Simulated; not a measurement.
Relaxing cobalt (fcc)

These are results of DFT, RPBE, plane waves (420 eV) with PAW, scalar-relativistic, not measurements. The PAW files were generated under PBE, with cores re-solved for the functional.

k-point mesh 12×12×9, Fermi-Dirac smearing 0.05 eV, starting moments 1.70, -1.70 μB. Cell and atoms relax.

Starting structure:

```cif
data_structure
_symmetry_space_group_name_H-M 'P 1'
_symmetry_Int_Tables_number 1
_cell_length_a 2.5019
_cell_length_b 2.5019
_cell_length_c 3.5382
_cell_angle_alpha 90.000
_cell_angle_beta 90.000
_cell_angle_gamma 90.000
_cell_volume 22.15
loop_
_atom_site_label
_atom_site_type_symbol
_atom_site_fract_x
_atom_site_fract_y
_atom_site_fract_z
_atom_site_occupancy
Co1 Co 0.00000 0.00000 0.00000 1
Co2 Co 0.50000 0.50000 0.50000 1
```

The pressure at the start is -10.1 GPa. By how much does the volume change?

From 11.07 to 10.55 Å³ per atom, -4.7 %. The final cell has a = 3.482 Å.

How much energy does the relaxation gain?

17.3 meV per atom.

Path of the relaxation (the plane waves are chosen anew near the end, which can shift the energy a little):

```csv
step,E − E(final) (meV/atom),V (Å³/atom),P (GPa),max force (eV/Å)
0,17.28,11.074,-10.13,0.000
1,3.08,10.775,-4.68,0.000
2,-0.43,10.531,0.46,0.000
3,-0.44,10.553,-0.02,0.000
4,0.00,10.553,-0.01,0.000
```

Which magnetic state does it end in?

non-magnetic.

Cost: the RPBE relaxation behind this (2 atoms in its input) took 28 s of wall time on 2 threads of Intel Xeon Platinum 8259CL (Skylake/Cascade Lake). Launch command: `dft run input.yaml --threads 2 --pin off --max-ram 5120MiB --backend cpu --events-out ev --progress --plain --runs-dir out`. The host was shared, and the program was a development build.
